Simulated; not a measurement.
The calculation used DFT PBE, scalar-relativistic, plane waves, PAW. All cells share a 420 eV cutoff and Γ-centred k meshes spaced about 0.3 Å⁻¹ or finer (0.25 for metals, 2π included). No spin polarisation in the final relaxations.

Temperature and zero-point effects are left out. All come from trial cells, and lower structures may exist.

Question: These unrelaxed guesses for La4YO are each relaxed within their symmetry. Order them by the energy at which they end, lowest first.
A.

```cif
data_structure
_symmetry_space_group_name_H-M 'I4/mmm'
_symmetry_Int_Tables_number 139
_cell_length_a 3.5000
_cell_length_b 3.5000
_cell_length_c 24.4000
_cell_angle_alpha 90.000
_cell_angle_beta 90.000
_cell_angle_gamma 90.000
_cell_volume 298.90
loop_
_atom_site_label
_atom_site_type_symbol
_atom_site_symmetry_multiplicity
_atom_site_Wyckoff_symbol
_atom_site_fract_x
_atom_site_fract_y
_atom_site_fract_z
_atom_site_occupancy
La1 La 4 e 0.00000 0.00000 0.40000 1
La2 La 4 e 0.00000 0.00000 0.20000 1
Y1 Y 2 a 0.00000 0.00000 0.00000 1
O1 O 2 b 0.50000 0.50000 0.00000 1
```

B.

```cif
data_structure
_symmetry_space_group_name_H-M 'P-3m1'
_symmetry_Int_Tables_number 164
_cell_length_a 3.6000
_cell_length_b 3.6000
_cell_length_c 13.3000
_cell_angle_alpha 90.000
_cell_angle_beta 90.000
_cell_angle_gamma 120.000
_cell_volume 149.28
loop_
_atom_site_label
_atom_site_type_symbol
_atom_site_symmetry_multiplicity
_atom_site_Wyckoff_symbol
_atom_site_fract_x
_atom_site_fract_y
_atom_site_fract_z
_atom_site_occupancy
La1 La 2 d 0.66667 0.33333 0.59800 1
La2 La 2 d 0.66667 0.33333 0.20000 1
Y1 Y 1 a 0.00000 0.00000 0.00000 1
O1 O 1 b 0.00000 0.00000 0.50000 1
```

C.

```cif
data_structure
_symmetry_space_group_name_H-M 'I4/m'
_symmetry_Int_Tables_number 87
_cell_length_a 7.7900
_cell_length_b 7.7900
_cell_length_c 4.9300
_cell_angle_alpha 90.000
_cell_angle_beta 90.000
_cell_angle_gamma 90.000
_cell_volume 299.17
loop_
_atom_site_label
_atom_site_type_symbol
_atom_site_symmetry_multiplicity
_atom_site_Wyckoff_symbol
_atom_site_fract_x
_atom_site_fract_y
_atom_site_fract_z
_atom_site_occupancy
La1 La 8 h 0.20000 0.40000 0.00000 1
Y1 Y 2 a 0.00000 0.00000 0.00000 1
O1 O 2 b 0.00000 0.00000 0.50000 1
```

Answer: C (ends in I4/m, 0 meV/atom), A (ends in I4/mmm, 34 meV/atom), B (ends in P-3m1, 58 meV/atom).

A magnetic state wasn't ruled out in cells without spin, among them I4/m, I4/mmm, P-3m1. With atoms moved at random, I4/m and P-3m1 came back. Without a clear test, and held by symmetry: I4/mmm. Some types were kept out of the candidates beforehand, so the set may lack a known form.

Run times: 6 of the runs behind this (PBE cell relaxation; inputs of 6 atoms) took 10 s to 4.2 min of wall time each (median 39 s), on one thread of AMD EPYC 9R45 (Zen 5). Launch command: `dft run input.yaml --threads 1 --pin off --max-ram 2560MiB --backend cpu --events-out ev --progress --plain --runs-dir out`. The hosts were shared, so the times are rough. The program was a development build.
